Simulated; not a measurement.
**Ge4P: competing structures**

Theory: DFT PBE, scalar-relativistic, plane waves, PAW. All cells share a 420 eV cutoff and Γ-centred k meshes spaced at most about 0.3 Å⁻¹ (about 0.25 or finer for metals, 2π included). No spin polarisation.

The zero of energy is the elements' standard structures at the same level; no fitted shifts are applied. The references include black phosphorus.

All energies are static (0 K, no zero-point motion). The comparison covers the computed candidates alone. The reference form of P is held partly by dispersion forces, which this level lacks.

Invented guesses were relaxed alike, and ends that match in structure were merged. ΔE counts from the first row. Coordination counts Ge atoms around P (those within 1.25 times the shortest such distance or 1.15 times the sum of covalent radii; the shortest distance is added where it is long for a bond). The ends were matched against large subsets of the Crystallography Open Database and the Materials Project, so a missing match doesn't prove that a structure is unreported.

| # | reached from | type and space group | atoms | Å³/atom | coordination | ΔE (meV/atom) | gap on mesh (eV) | in databases |
| --- | --- | --- | --- | --- | --- | --- | --- | --- |
| 1 | HgPb4 type (R-3m) | R-3m (No. 166) | 5 | 19.3 | P 6 | 0 | 0.00 | no match |
| 2 | ordered vacancies on the anion sites of antifluorite | P4/mmm (No. 123) | 5 | 20.2 | P 8 from 2.7 Å | 171 | 0.00 | no match |
| 3 | random cell | P4/mmm (No. 123) | 5 | 20.4 | P 10 from 2.7 Å | 241 | 0.00 | no match |
| 4 | Hg4Pt type (Im-3m) | Im-3m (No. 229) | 5 | 21.4 | P 8 | 298 | 0.00 | no match |
| 5 | random cell | R-3m (No. 166) | 5 | 22.7 | P 6 | 330 | 0.00 | no match |
| 6 | random cell | F-43m (No. 216) | 5 | 22.8 | P 12 from 3.2 Å | 492 | 0.00 | no match |
| 7 | random cell | P6/mmm (No. 191) | 5 | 25.9 | P 2 | 609 | 0.00 | no match |
| 8 | SO4 type (F-43m) | F-43m (No. 216) | 5 | 38.9 | P 4 | 712 | 0.00 | no match |

The lowest: Space group R-3m (No. 166), trigonal, a = 3.745 Å, c = 23.857 Å. Ge on its first site has 3 P at 2.60 Å and 3 Ge at 2.84 Å; Ge on its second site has 3 Ge at 2.57 Å and 3 Ge at 2.84 Å; around P lie 6 Ge at 2.60 Å. Its energy over the elements is +0.17 eV/atom. A positive value: parting into the elements would lower its energy. An observed structure of this formula, if there is one, may be missing.

```
Ge P
1.0
     1.87230    1.08097    7.95231
    -1.87230    1.08097    7.95231
     0.00000   -2.16194    7.95231
Ge P
4 1
Direct
  0.60632 0.60632 0.60632
  0.19593 0.19593 0.19593
  0.80407 0.80407 0.80407
  0.39368 0.39368 0.39368
  0.00000 0.00000 0.00000
```

The second: Space group P4/mmm (No. 123), tetragonal, a = 3.899 Å, c = 6.645 Å. Around Ge lie 2 P at 2.75 Å and 5 Ge at 2.76–2.77 Å; P has 8 Ge at 2.75 Å. Counting Ge atoms around P, the first has P 6 and the second has P 8 from 2.7 Å. The first holds Ge–Ge nets (shortest 2.57 Å); in the second the shortest Ge–Ge distance is 2.76 Å, near bonding range too. Cells relaxed within their symmetry can be saddle points.

```
Ge P
1.0
     3.89919    0.00000    0.00000
     0.00000    3.89919    0.00000
     0.00000    0.00000    6.64549
Ge P
4 1
Direct
  0.50000 0.00000 0.29163
  0.00000 0.50000 0.70837
  0.50000 0.00000 0.70837
  0.00000 0.50000 0.29163
  0.00000 0.00000 0.00000
```

Some types were kept out of the candidates beforehand, so the set may lack a known form.
